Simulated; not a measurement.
Method: DFT PBE, scalar-relativistic, plane waves, PAW. Settings: cutoff 420 eV, Γ-centred meshes spaced at most about 0.3 Å⁻¹, and about 0.25 Å⁻¹ or finer for metals (2π included), Gaussian smearing. No spin polarisation.

Each guess is relaxed in cell and atoms at zero pressure, on a coarse mesh first where it starts far from rest and then on a converged one. The steps can't lower the symmetry of the start, but it can rise. Energies are static (0 K, no zero-point motion).

Two unrelaxed guesses for Ta5O:

A.

```xyz
6
Lattice="0.0000 3.5195 3.5195 3.5195 0.0000 3.5195 3.5195 3.5195 0.0000" Properties=species:S:1:pos:R:3 pbc="T T T"
Ta    1.7598    1.7598    1.7598
Ta    2.6483    4.3907    2.6483
Ta    2.6483    2.6483    4.3907
Ta    4.3907    4.3907    4.3907
Ta    4.3907    2.6483    2.6483
O     0.0000    0.0000    0.0000
```

B.

```xyz
6
Lattice="2.8545 0.0000 0.0000 0.0000 2.8545 0.0000 0.0000 0.0000 12.0916" Properties=species:S:1:pos:R:3 pbc="T T T"
Ta    1.4272    1.4272    4.0444
Ta    1.4272    1.4272    8.0472
Ta    0.0000    0.0000    2.1280
Ta    0.0000    0.0000    9.9636
Ta    0.0000    0.0000    6.0458
O     1.4272    1.4272    0.0000
```

Problem. Which guess leads to the lower structure, and by how much?

Solution. B ends lower, by 1.09 eV/atom. A: F-43m at 14.5 Å³/atom → F-43m at 18.8 Å³/atom; B: P4/mmm at 16.4 Å³/atom → P4/mmm at 16.1 Å³/atom. Counting Ta atoms around O (those within 1.25 times the shortest such distance or 1.15 times the sum of covalent radii, 1.27 where that leaves under three; the shortest distance is added where it exceeds 1.18 times the sum of covalent radii), the end of A has O 16 from 3.2 Å and the end of B has O 8. End of A. Conventional cell: a = 7.668 Å. Ta on a site of symmetry -43m has 12 Ta at 3.17 Å and 4 O at 3.32 Å; Ta on a site of symmetry 3m has 6 Ta at 2.65–2.77 Å, 3 Ta at 3.17 Å and 3 O at 3.19 Å; around O lie 16 Ta at 3.19–3.32 Å. End of B. Conventional cell: a = 2.778 Å, c = 12.539 Å. Ta on a site of symmetry 4mm has 4 Ta at 2.78 Å and 8 Ta at 3.04–3.12 Å; Ta on a second site of symmetry 4mm is surrounded by 4 O at 2.49 Å, 4 Ta at 2.78 Å and 5 Ta at 3.04–3.05 Å; O has 8 Ta at 2.49 Å and 4 O at 2.78 Å; 1 more site not described.

Ends held by symmetry can be saddle points. These runs have no spin–orbit coupling, which can matter for Ta. A magnetic state wasn't ruled out in cells without spin, among them P4/mmm, F-43m.
